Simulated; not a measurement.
The computed numbers are results of PBE+U (U_eff = 6 eV on X's open shell), scalar-relativistic (collinear spin) in a plane-wave PAW code at 420 eV, Γ-centred 8×8×8 mesh, 0.05 eV Gaussian smearing; PAW files: the program's generated set soft_2.

A crystal of composition X2TeO2, relaxed at this level of theory, gives this pattern between 10° and 80°.

Cu Kα1 powder pattern (kinematic, no thermal factors).
| 2θ (°) | relative intensity |
| --- | --- |
| 13.92 | 2 |
| 23.35 | 2 |
| 30.76 | 100 |
| 31.70 | 39 |
| 42.64 | 9 |
| 42.84 | 2 |
| 45.44 | 20 |
| 54.10 | 23 |
| 55.88 | 37 |
| 64.07 | 11 |
| 66.21 | 6 |
| 70.70 | 9 |
| 74.77 | 8 |
| 75.28 | 7 |

**Question.** Which lattice and cell does the pattern come from?

**Answer.** Tetragonal, space group I4/mmm (No. 139), a = 3.989 Å, b = 3.989 Å, c = 12.711 Å, α = 90.00°, β = 90.00°, γ = 90.00°. The line positions fix the lattice at most, not the space group, and lines under 1 % of the strongest aren't listed; this is the group of the computed cell.

A compound X2TeO2 has these computed properties.

| Item | Value |
| --- | --- |
| Band gap | 1.07 eV |
| Smallest direct gap | 1.98 eV (over both spins) |
| Magnetic state | ferromagnetic |
| Site spin moments | X 6.86 μB |
| Spin moment of the cell | 14.00 μB |
| Bader charges | X 1.98; O -1.34; Te -1.28 e |
| f electrons (orthogonalised atomic orbitals) | X 7.05 |
| Bulk modulus (Birch–Murnaghan) | 75 GPa |
| Pressure derivative B0′ | 4.3 |

Sites: X on 4e, O on 4d, Te on 2a.

**Question.** Which element is X?
A. Sm
B. Eu
C. Dy
D. Gd

**Answer.** D. X is Gd, so the compound is Gd2TeO2.

The start was a prototype's sites filled with these elements; the Crystallography Open Database holds the compound in this structure.

Spin–orbit coupling, which matters for such heavy elements, is left out. The run wasn't fully tested for a lower electronic state. Site moments are of spin, integrated over atomic spheres.

Run times: 8 of the runs behind this (inputs of 5 atoms) took 53 to 68 s of wall time each (median 56 s), on 4 threads of Arm Neoverse V1. Launch command: `dft run input.yaml --threads 4 --pin off --max-ram 8192MiB --backend cpu --events-out ev --progress --plain --runs-dir out`. The hosts were shared, and the program was a development build.
